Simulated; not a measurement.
**Cd2SeO (ordering on wurtzite): the band gap by level of theory**

All numbers come from an electronic-structure code. All values are calculated for a non-magnetic cell, which may be hypothetical.

Structure: an ordered 4-atom cell of Cd2SeO on the wurtzite lattice (P3m1), at its r2SCAN minimum. It is trigonal, P3m1 (No. 156); conventional cell a = 3.933 Å, c = 6.549 Å, 21.93 Å³ an atom. Around O lie 4 Cd at 2.17–2.33 Å; around Se lie 4 Cd at 2.58–2.65 Å; around Cd lie 1 O at 2.17 Å and 3 Se at 2.58 Å; around Cd lie 3 O at 2.33 Å and 1 Se at 2.65 Å.

```cif
data_structure
_symmetry_space_group_name_H-M 'P3m1'
_symmetry_Int_Tables_number 156
_cell_length_a 3.9326
_cell_length_b 3.9326
_cell_length_c 6.5493
_cell_angle_alpha 90.000
_cell_angle_beta 90.000
_cell_angle_gamma 120.000
_cell_volume 87.72
loop_
_atom_site_label
_atom_site_type_symbol
_atom_site_symmetry_multiplicity
_atom_site_Wyckoff_symbol
_atom_site_fract_x
_atom_site_fract_y
_atom_site_fract_z
_atom_site_occupancy
O1 O 1 c 0.66667 0.33333 0.00532 1
Se1 Se 1 b 0.33333 0.66667 0.48767 1
Cd1 Cd 1 c 0.66667 0.33333 0.67330 1
Cd2 Cd 1 b 0.33333 0.66667 0.08371 1
```

Gaps on the r2SCAN cell, each the least over its mesh and the special points:
```csv
level,k mesh,gap (eV),kind,edges,least direct gap (eV),rough cost
PBE,12×12×4,none (overlap 0.10),–,–,–,27 core-seconds
PBE+SOC,12×12×4,none (overlap 0.13),–,–,–,2.9 core-minutes
r2SCAN,12×12×4,none (overlap 0.05),–,–,–,50 core-seconds
```
All runs use a smearing of 0.02 eV.
Wave cutoffs: 420 eV, 500 eV (r2SCAN).
Points off the special ones are mesh points or PBE's searched band edges, reused at the other levels.
Costs come from shared machines and give only the order; PBE's includes the band path. The runs had 2 threads of Arm Neoverse V2, on a shared host.

r2SCAN gives no gap: the lowest nominally empty band dips 0.05 eV below the top of the last filled one (its bottom at Γ–M (0.17 of the way from Γ), the top at Γ), so the cell is a metal or semimetal at this level. With PBE+SOC the bands overlap by 0.13 eV (counted from 1, band 62 peaks at Γ–A (0.50 of the way from Γ) and band 63 bottoms out at Γ–M (0.20 of the way from Γ)): no gap.

No level opens a gap, but no hybrid is among them, and semilocal functionals can close a real gap.

Only the levels marked +SOC include spin-orbit coupling.
